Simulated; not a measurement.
# ²³Na nuclear quadrupole resonance in NaH4AuBr4O2

Cell: a COD entry, ions relaxed with PBE at fixed cell.

Space group Pnma (No. 62); a = 13.3200, b = 7.2530, c = 9.4200 Å.

```
site  Wyckoff  site symmetry       x       y       z
  Na       4c            .m.  0.4883  0.2500  0.5633
  H5       8d              1  0.3281  0.9572  0.5259
 H13       8d              1  0.3543  0.0348  0.3778
  Au       4c            .m.  0.4347  0.2500  0.0150
Br25       4c            .m.  0.3249  0.2500  0.8040
Br29       4c            .m.  0.2854  0.2500  0.1727
Br33       4c            .m.  0.5854  0.2500  0.8630
Br37       4c            .m.  0.5449  0.2500  0.2248
   O       8d              1  0.3846  0.0013  0.4688
```

One atom of each set is listed.

Computed with an electronic-structure code: DFT, r2SCAN, plane waves and PAW, scalar-relativistic, 500 eV cutoff, Γ-centred 2×3×3 k-points, Fermi–Dirac smearing 0.02 eV.

²³Na: I = 3/2, Q = 104.0 mb (year-2017 value). Static lattice, zero field.

(1) Predict the zero-field ²³Na lines of each site.

## Answers

(1) For I = 3/2 there is one line, ν = (|C_Q|/2)(1 + η²/3)^½.

```json
{"site": "Na", "atoms": "4", "V_zz (10²¹ V/m²)": "1.03", "C_Q (MHz)": "2.60", "η": "0.19", "line frequencies (MHz)": "1.31"}
```

The largest force is 0.5 eV/Å, so the atoms aren't at the calculated equilibrium and relaxing them would move these values.

Run time: the run behind this (48 atoms in its input) took 3.7 min of wall time on one thread of Intel Xeon Platinum 8488C (Sapphire Rapids). The command was `dft run input.yaml --threads 1 --pin off --max-ram 3072MiB --backend cpu --events-out ev --progress --plain --runs-dir out`. The host was shared, and the program was a development build.
